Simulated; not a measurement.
## Is this SnGe structure a true minimum?

The cell was found from a proposed guess, not taken from experiment.

The calculation used DFT PBE, scalar-relativistic, plane waves, PAW. Plane waves to 420 eV, a k mesh through Γ of 12×12×12 on the computed 4-atom cell and Gaussian smearing (0.10 eV); no spin polarisation.

The cell below (4 atoms, space group R-3m (No. 166)) is relaxed within its symmetry.

```xyz
4
Lattice="2.1981 1.2690 7.1830 -2.1981 1.2690 7.1830 0.0000 -2.5381 7.1830" Properties=species:S:1:pos:R:3 pbc="T T T"
Sn    0.0000    0.0000    9.3335
Sn    0.0000    0.0000   12.2154
Ge    0.0000    0.0000    1.2494
Ge    0.0000    0.0000   20.2995
```

For the test a repeat of it with 8 atoms (edges 4.40, 7.61, 7.62 Å) was strained at random (σ = 1.5 % a component), the atoms were moved at random (σ = 0.05 Å), and all was relaxed again on a coarse 6×4×6 mesh (in the run’s order of axes) with 0.20 eV smearing, with no symmetry imposed.

Question: Does it come back?

Answer: It returns, within 1 meV/atom of the unmoved cell on that mesh and with the same symmetry when read at 0.1 Å (P-1 at 0.01 Å, so small strains and shifts remain). No instability shows in this cell; modes of other wave vectors, which need another repeat, aren't tested.

Wall times, where recorded: PBE single point (8 atoms), 50 s; PBE cell relaxation (2 runs, 4 to 8 atoms), 3.7 to 9.3 min each. They ran on one thread of Intel Xeon at 2.7 GHz. The times give a sense of scale, and aren't a controlled comparison. The hosts were shared, and the program was a development build.
